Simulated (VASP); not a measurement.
# Which native defect does ZrSi2 form most easily?, part 2 of 7

Wanted: a map of the native defects of ZrSi2, all in one supercell and at one level. The start is a cell from a database of measured crystal structures.

VASP 6.6.1, plane waves and PAW; the level of theory is named at each step.

So far. Step 2 (Relaxing the host crystal): The run ended after 7 ionic steps, 0.026 eV below its first step, once forces and stress met EDIFFG = -0.02.

The database entry behind the starting cell differs from later determinations by our own check (a about 0.3 % long), so it need not match the best structure at ambient conditions.

### 3. The supercell without the defect

Level of this step: PBEsol; plane waves and PAW (Zr_sv, Si) (VASP).

System of this step: ZrSi2. It takes space group Cmcm (No. 63, orthorhombic). Conventional cell: a = 3.697 Å, b = 14.561 Å, c = 3.640 Å, α = 90.00°, β = 90.00°, γ = 90.00°. Nearest to Zr lie 10 Si at 2.70 to 2.96 Å. Nearest to Si lie 4 Si at 2.59 Å and 4 Zr at 2.80 Å. Nearest to Si lie 2 Si at 2.40 Å and 6 Zr at 2.70 to 2.96 Å. Farther neighbours are not listed.

The same cell, mesh and cutoff without the defect give the energy to subtract and, in a gapped host, the band edges to count from, so that most errors cancel.

The input, INCAR:

```
SYSTEM = ZrSi2
PREC = Normal
ENCUT = 300
EDIFF = 1E-05
NELM = 120
ISMEAR = 1
SIGMA = 0.2
LREAL = Auto
ALGO = Fast
GGA = PS
NBANDS = 152
LASPH = .TRUE.
LORBIT = 11
LWAVE = .FALSE.
LCHARG = .FALSE.
KPAR = 4
NCORE = 2
```

The input, POSCAR:

```
ZrSi2
1.0
    1.8482879601      7.2805374917      3.6397179710
    1.8482879601     -7.2805374917      3.6397179710
   11.0897277606      0.0000000000      0.0000000000
Zr Si
12 24
Direct
    0.5202445897      0.7297554103      0.1250000000
    0.5202445897      0.7297554103      0.4583333333
    0.0202445897      0.2297554103      0.2916666667
    0.5202445897      0.7297554103      0.7916666667
    0.0202445897      0.2297554103      0.6250000000
    0.0202445897      0.2297554103      0.9583333333
    0.9797554103      0.7702445897      0.0416666667
    0.9797554103      0.7702445897      0.3750000000
    0.4797554103      0.2702445897      0.2083333333
    0.9797554103      0.7702445897      0.7083333333
    0.4797554103      0.2702445897      0.5416666667
    0.4797554103      0.2702445897      0.8750000000
    0.8754521444      0.3745478556      0.1250000000
    0.8754521444      0.3745478556      0.4583333333
    0.3754521444      0.8745478556      0.2916666667
    0.8754521444      0.3745478556      0.7916666667
    0.3754521444      0.8745478556      0.6250000000
    0.3754521444      0.8745478556      0.9583333333
    0.6245478556      0.1254521444      0.0416666667
    0.6245478556      0.1254521444      0.3750000000
    0.1245478556      0.6254521444      0.2083333333
    0.6245478556      0.1254521444      0.7083333333
    0.1245478556      0.6254521444      0.5416666667
    0.1245478556      0.6254521444      0.8750000000
    0.1787955610      0.0712044390      0.1250000000
    0.1787955610      0.0712044390      0.4583333333
    0.6787955610      0.5712044390      0.2916666667
    0.1787955610      0.0712044390      0.7916666667
    0.6787955610      0.5712044390      0.6250000000
    0.6787955610      0.5712044390      0.9583333333
    0.3212044390      0.4287955610      0.0416666667
    0.3212044390      0.4287955610      0.3750000000
    0.8212044390      0.9287955610      0.2083333333
    0.3212044390      0.4287955610      0.7083333333
    0.8212044390      0.9287955610      0.5416666667
    0.8212044390      0.9287955610      0.8750000000
```

The input, KPOINTS:

```
Automatic mesh
0
Gamma
4 4 3
0 0 0
```

The projector-augmented-wave data sets are Zr_sv and Si (PBE family, release 64).

Launch:

```console
> mpirun -np 8 vasp_std
```

The program printed:

```text
[banner, memory and clock lines left out]
running    8 mpi-ranks, on    1 nodes
 distrk:  each k-point on    2 cores,    4 groups
 distr:  one band on    2 cores,    1 groups

 POSCAR found type information on POSCAR ZrSi
 POSCAR found :  2 types and      36 ions
 [... a notice as in an earlier step ...]

 LDA part: xc-table for (Slater+PW92), standard interpolation
 POSCAR, INCAR and KPOINTS ok, starting setup
 FFT: planning ... GRIDC
 FFT: planning ... GRID_SOFT
 FFT: planning ... GRID
 WAVECAR not read
 entering main loop
       N       E                     dE             d eps       ncg     rms          rms(c)
DAV:   1     0.131910124670E+04    0.13191E+04   -0.84201E+04  5264   0.984E+02
DAV:   2    -0.138081067483E+03   -0.14572E+04   -0.13974E+04  5976   0.306E+02
DAV:   3    -0.269020343195E+03   -0.13094E+03   -0.12895E+03  7368   0.723E+01
DAV:   4    -0.282802891100E+03   -0.13783E+02   -0.13732E+02  7936   0.197E+01
DAV:   5    -0.283661988524E+03   -0.85910E+00   -0.85879E+00  7088   0.437E+00    0.628E+01
RMM:   6    -0.274235934496E+03    0.94261E+01   -0.26022E+01  6815   0.999E+00    0.283E+01
RMM:   7    -0.274577728309E+03   -0.34179E+00   -0.19519E+01  7270   0.670E+00    0.418E+00
RMM:   8    -0.274107504051E+03    0.47022E+00   -0.33956E+00  6187   0.448E+00    0.393E+00
RMM:   9    -0.274119399123E+03   -0.11895E-01   -0.59592E-01  8116   0.150E+00    0.975E-01
RMM:  10    -0.274137678723E+03   -0.18280E-01   -0.18914E-01  9355   0.598E-01    0.989E-01
RMM:  11    -0.274149721250E+03   -0.12043E-01   -0.80018E-02  9002   0.433E-01    0.140E+00
RMM:  12    -0.274142113432E+03    0.76078E-02   -0.25052E-02  7783   0.471E-01    0.785E-01
RMM:  13    -0.274141460930E+03    0.65250E-03   -0.20959E-02  8283   0.266E-01    0.252E-01
RMM:  14    -0.274142014435E+03   -0.55350E-03   -0.56257E-03  9626   0.128E-01    0.234E-01
RMM:  15    -0.274142203839E+03   -0.18940E-03   -0.18524E-03  9978   0.661E-02    0.193E-01
WARNING in EDDRMM: call to ZHEGV failed, returncode =   8  4    110
RMM:  16    -0.274142282394E+03   -0.78555E-04   -0.89302E-04  9200   0.478E-02    0.226E-01
RMM:  17    -0.274142345523E+03   -0.63130E-04   -0.50624E-04  8958   0.414E-02    0.137E-01
RMM:  18    -0.274142337278E+03    0.82452E-05   -0.23507E-04  8668   0.308E-02    0.764E-02
WARNING in EDDRMM: call to ZHEGV failed, returncode =   6  3     52
RMM:  19    -0.274142330900E+03    0.63786E-05   -0.17367E-04  8421   0.264E-02    0.204E-02
WARNING in EDDRMM: call to ZHEGV failed, returncode =   8  4     24
WARNING in EDDRMM: call to ZHEGV failed, returncode =   6  3     38
RMM:  20    -0.274142334756E+03   -0.38566E-05   -0.78770E-05  6139   0.160E-02
   1 F= -.27414233E+03 E0= -.27414128E+03  d E =-.317641E-02
```

Elapsed: 52 s, on 8 MPI ranks of AMD EPYC 9R45, shared host; peak memory 2.5 GiB.

From OUTCAR (step 3):

```text
  LATTYP: Found a base centered monoclinic cell.
 ALAT       =     8.1642428410
 B/A-ratio  =     1.7835181127
 C/A-ratio  =     1.2708340640
 COS(beta)  =    -0.3029355230

 Subroutine GETGRP returns: Found  4 space group operations
 (whereof  2 operations were pure point group operations)

The static configuration has the point symmetry S_2 .
 The point group associated with its full space group is C_2h.

 Found     17 irreducible k-points:

   k-points           NKPTS =     17   k-points in BZ     NKDIM =     17   number of bands    NBANDS=    152

   dimension x,y,z NGX =    36 NGY =   36 NGZ =   48
   dimension x,y,z NGXF=    72 NGYF=   72 NGZF=   96

   ENCUT  =  300.0 eV  22.05 Ry    4.70 a.u.  11.79 11.79 15.66*2*pi/ulx,y,z

   NELECT =     240.0000    total number of electrons

 E-fermi :  10.2757

 k-point     1 :       0.0000    0.0000    0.0000
  band No.  band energies     occupation
    ...
    118       9.2700      2.00000
    119       9.2700      2.00000
    120      10.2643      1.09616
    121      10.3264      0.58607
    122      10.3264      0.58607
    123      11.0773     -0.00000
    124      11.0773     -0.00000
    125      11.3319     -0.00000
    126      11.6471     -0.00000
    127      11.6592     -0.00000
    ...

 k-point     2 :       0.2500    0.0000    0.0000
  band No.  band energies     occupation
    ...
    115       8.8135      2.00000
    116       8.8927      2.00000
    117       8.9561      2.00000
    118       9.3811      2.00000
    119       9.6211      2.00004
    120      10.3388      0.49445
    121      10.4744     -0.04891
    122      10.6755     -0.01604
    123      10.7144     -0.00814
    124      10.7992     -0.00135
    ...

  Total       -4.8499626      0.0880473      3.1752911      0.0000000      0.0000000     -0.1379114
  in kB      -13.2210795      0.2400183      8.6558968      0.0000000      0.0000000     -0.3759488
  external PRESSURE =      -1.4417215 kB  Pullay stress =       0.0000000 kB

  energy-cutoff  :      300.00
  volume of cell :      587.74
      direct lattice vectors                 reciprocal lattice vectors
     1.848287960  7.280537492  3.639717971     0.000000000  0.068676248  0.137373281
     1.848287960 -7.280537492  3.639717971     0.000000000 -0.068676248  0.137373281
    11.089727761  0.000000000  0.000000000     0.090173539  0.000000000 -0.045791094

 POSITION                                       TOTAL-FORCE (eV/Angst)
 -----------------------------------------------------------------------------------
      3.69658     -1.52535      4.54965         0.000000      0.008047      0.000000
      7.39315     -1.52535      4.54965        -0.000000      0.008047      0.000000
      3.69658     -1.52535      0.90993         0.000000      0.008047      0.000000
     11.08973     -1.52535      4.54965         0.000000      0.008047      0.000000
      7.39315     -1.52535      0.90993         0.000000      0.008047      0.000000
     11.08973     -1.52535      0.90993         0.000000      0.008047      0.000000
      3.69658      1.52535      6.36951         0.000000     -0.008047      0.000000
      7.39315      1.52535      6.36951         0.000000     -0.008047      0.000000
      3.69658      1.52535      2.72979         0.000000     -0.008047      0.000000
     11.08973      1.52535      6.36951         0.000000     -0.008047      0.000000
      7.39315      1.52535      2.72979        -0.000000     -0.008047      0.000000
     11.08973      1.52535      2.72979        -0.000000     -0.008047      0.000000
      3.69658      3.64685      4.54965         0.000000      0.003092      0.000000
      7.39315      3.64685      4.54965         0.000000      0.003092      0.000000
      5.54486     -3.63369      4.54965         0.000000      0.003092      0.000000
     11.08973      3.64685      4.54965         0.000000      0.003092      0.000000
      9.24144     -3.63369      4.54965         0.000000      0.003092      0.000000
     12.93802     -3.63369      4.54965         0.000000      0.003092      0.000000
      1.84829      3.63369      2.72979         0.000000     -0.003092      0.000000
      5.54486      3.63369      2.72979         0.000000     -0.003092      0.000000
      3.69658     -3.64685      2.72979         0.000000     -0.003092      0.000000
      9.24144      3.63369      2.72979         0.000000     -0.003092      0.000000
      7.39315     -3.64685      2.72979         0.000000     -0.003092      0.000000
     11.08973     -3.64685      2.72979         0.000000     -0.003092      0.000000
      1.84829      0.78332      0.90993        -0.000000      0.065159      0.000000
      5.54486      0.78332      0.90993        -0.000000      0.065159      0.000000
      5.54486      0.78332      4.54965        -0.000000      0.065159      0.000000
      9.24144      0.78332      0.90993        -0.000000      0.065159      0.000000
      9.24144      0.78332      4.54965        -0.000000      0.065159      0.000000
     12.93802      0.78332      4.54965        -0.000000      0.065159      0.000000
      1.84829     -0.78332      2.72979         0.000000     -0.065159      0.000000
      5.54486     -0.78332      2.72979        -0.000000     -0.065159      0.000000
      5.54486     -0.78332      6.36951         0.000000     -0.065159      0.000000
      9.24144     -0.78332      2.72979         0.000000     -0.065159      0.000000
      9.24144     -0.78332      6.36951         0.000000     -0.065159      0.000000
     12.93802     -0.78332      6.36951         0.000000     -0.065159      0.000000
 -----------------------------------------------------------------------------------
    total drift:                               -0.000012     -0.000002     -0.000000

  FREE ENERGIE OF THE ION-ELECTRON SYSTEM (eV)
  ---------------------------------------------------
  free  energy   TOTEN  =      -274.1423347563 eV

  energy  without entropy=     -274.1391583479  energy(sigma->0) =     -274.14127595

 total charge
# of ion       s       p       d       tot
------------------------------------------
    1        2.153   5.982   1.833   9.968
    2        2.153   5.982   1.833   9.968
    3        2.153   5.982   1.833   9.968
    4        2.153   5.982   1.833   9.968
    5        2.153   5.982   1.833   9.968
    6        2.153   5.982   1.833   9.968
    7        2.153   5.982   1.833   9.968
    8        2.153   5.982   1.833   9.968
    9        2.153   5.982   1.833   9.968
   10        2.153   5.982   1.833   9.968
   11        2.153   5.982   1.833   9.968
   12        2.153   5.982   1.833   9.968
   13        0.757   0.867   0.000   1.624
   14        0.757   0.867   0.000   1.624
   15        0.757   0.867   0.000   1.624
   16        0.757   0.867   0.000   1.624
   17        0.757   0.867   0.000   1.624
   18        0.757   0.867   0.000   1.624
   19        0.757   0.867   0.000   1.624
   20        0.757   0.867   0.000   1.624
   21        0.757   0.867   0.000   1.624
   22        0.757   0.867   0.000   1.624
   23        0.757   0.867   0.000   1.624
   24        0.757   0.867   0.000   1.624
   25        0.776   0.930   0.000   1.706
   26        0.776   0.930   0.000   1.706
   27        0.776   0.930   0.000   1.706
   28        0.776   0.930   0.000   1.706
   29        0.776   0.930   0.000   1.706
   30        0.776   0.930   0.000   1.706
   31        0.776   0.930   0.000   1.706
   32        0.776   0.930   0.000   1.706
   33        0.776   0.930   0.000   1.706
   34        0.776   0.930   0.000   1.706
   35        0.776   0.930   0.000   1.706
   36        0.776   0.930   0.000   1.706
--------------------------------------------------
tot         44.227  93.360  21.993 159.580

[... 7 further parts left out ...]
```

Numbers from this step:

```
electronic cycles       : 20
electrons               : 240
free energy (TOTEN)     : -274.1423 eV
energy at zero smearing : -274.1413 eV
Fermi energy            : 10.28 eV
```

Force (size) by element, in eV/Å:

| element | atoms | mean | spread (r.m.s.) | least | largest |
| --- | --- | --- | --- | --- | --- |
| Zr | 12 | 0.0080 | 0.0000 | 0.0080 | 0.0080 |
| Si | 24 | 0.0341 | 0.0310 | 0.0031 | 0.0652 |

The atoms with the largest values:

| atom | x, y, z (Å) | force (eV/Å) |
| --- | --- | --- |
| Si25 | 1.85, 0.78, 0.91 | 0.0000, 0.0652, 0.0000 |
| Si26 | 5.54, 0.78, 0.91 | 0.0000, 0.0652, 0.0000 |
| Si27 | 5.54, 0.78, 4.55 | 0.0000, 0.0652, 0.0000 |
| Si28 | 9.24, 0.78, 0.91 | 0.0000, 0.0652, 0.0000 |
| Si29 | 9.24, 0.78, 4.55 | 0.0000, 0.0652, 0.0000 |
| Si30 | 12.94, 0.78, 4.55 | 0.0000, 0.0652, 0.0000 |
| Si31 | 1.85, -0.78, 2.73 | 0.0000, -0.0652, 0.0000 |
| Si32 | 5.54, -0.78, 2.73 | 0.0000, -0.0652, 0.0000 |

The host is treated as a metal, as its relaxation found a gap under 0.3 eV or none, and only the neutral defect is run.

(Continued in part 3 of 7.)

[Lines on the potential files, build, host, timing and source positions are cut from VASP's logs without a mark.]

[Logs are printed without paths, hosts, clocks, repeated set-up lines and the standing remarks that a program may print on its own settings, such as how far it seeks lower states.]

[Hosts, paths, dates, database ids (printed as entryN), source tags and the programs' standing remarks are cut or masked in the printed files.]

[In band tables of VASP the shares of atoms and orbitals are scaled to a sum of 1 inside the atoms' spheres.]

[Runs that stopped without an error message from VASP are left out.]
